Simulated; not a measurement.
Level of theory: DFT PBE, scalar-relativistic, plane waves, PAW. Settings: cutoff 420 eV, Γ-centred meshes spaced at most about 0.3 Å⁻¹, and about 0.25 Å⁻¹ or finer for metals (2π included), Gaussian smearing. No spin polarisation in the final relaxations.

All energies are static (0 K, no zero-point motion).

Two relaxed structures of Ga₃W:

A.

```cif
data_structure
_symmetry_space_group_name_H-M 'Im-3m'
_symmetry_Int_Tables_number 229
_cell_length_a 5.3546
_cell_length_b 5.3546
_cell_length_c 5.3546
_cell_angle_alpha 90.000
_cell_angle_beta 90.000
_cell_angle_gamma 90.000
_cell_volume 153.52
loop_
_atom_site_label
_atom_site_type_symbol
_atom_site_symmetry_multiplicity
_atom_site_Wyckoff_symbol
_atom_site_fract_x
_atom_site_fract_y
_atom_site_fract_z
_atom_site_occupancy
Ga1 Ga 6 b 0.50000 0.00000 0.00000 1
W1 W 2 a 0.00000 0.00000 0.00000 1
```

B.

```cif
data_structure
_symmetry_space_group_name_H-M 'P4/mmm'
_symmetry_Int_Tables_number 123
_cell_length_a 2.6574
_cell_length_b 2.6574
_cell_length_c 10.7662
_cell_angle_alpha 90.000
_cell_angle_beta 90.000
_cell_angle_gamma 90.000
_cell_volume 76.03
loop_
_atom_site_label
_atom_site_type_symbol
_atom_site_symmetry_multiplicity
_atom_site_Wyckoff_symbol
_atom_site_fract_x
_atom_site_fract_y
_atom_site_fract_z
_atom_site_occupancy
Ga1 Ga 2 g 0.00000 0.00000 0.24669 1
Ga2 Ga 1 b 0.00000 0.00000 0.50000 1
W1 W 1 a 0.00000 0.00000 0.00000 1
```

Problem. Which arrangement of the elements on these sites is preferred, and by what margin?

Solution. B is lower, by 298 meV/atom. The two share one framework of sites and differ in which element sits where. A has space group Im-3m (No. 229), 19.2 Å³/atom and no gap on its mesh; B has space group P4/mmm (No. 123), 19.0 Å³/atom and no gap. Counting all near atoms (those within 1.25 times the shortest distance at each site), A and B both have Ga 6, W 6. Even the lower one lies +0.52 eV/atom against the reference forms of the elements (uncorrected), so neither is stable at this level. Both come from invented guesses. A third cell relaxed alike, in P2_1/m, lies 0.34 eV/atom below the lower of the two.

These runs have no spin–orbit coupling, which can matter for W. A magnetic state wasn't ruled out in cells without spin, among them Im-3m. Cells relaxed within their symmetry can be saddle points.

Run times: 3 of the runs behind this (PBE cell relaxation; inputs of 4 to 8 atoms) needed 24 s to 5.8 min of wall time each, on one thread of Intel Xeon 6975P-C (Granite Rapids). Launch command: `dft run input.yaml --threads 1 --pin off --max-ram 2560MiB --backend cpu --events-out ev --progress --plain --runs-dir out`. The hosts were shared with other jobs. The program was a development build.
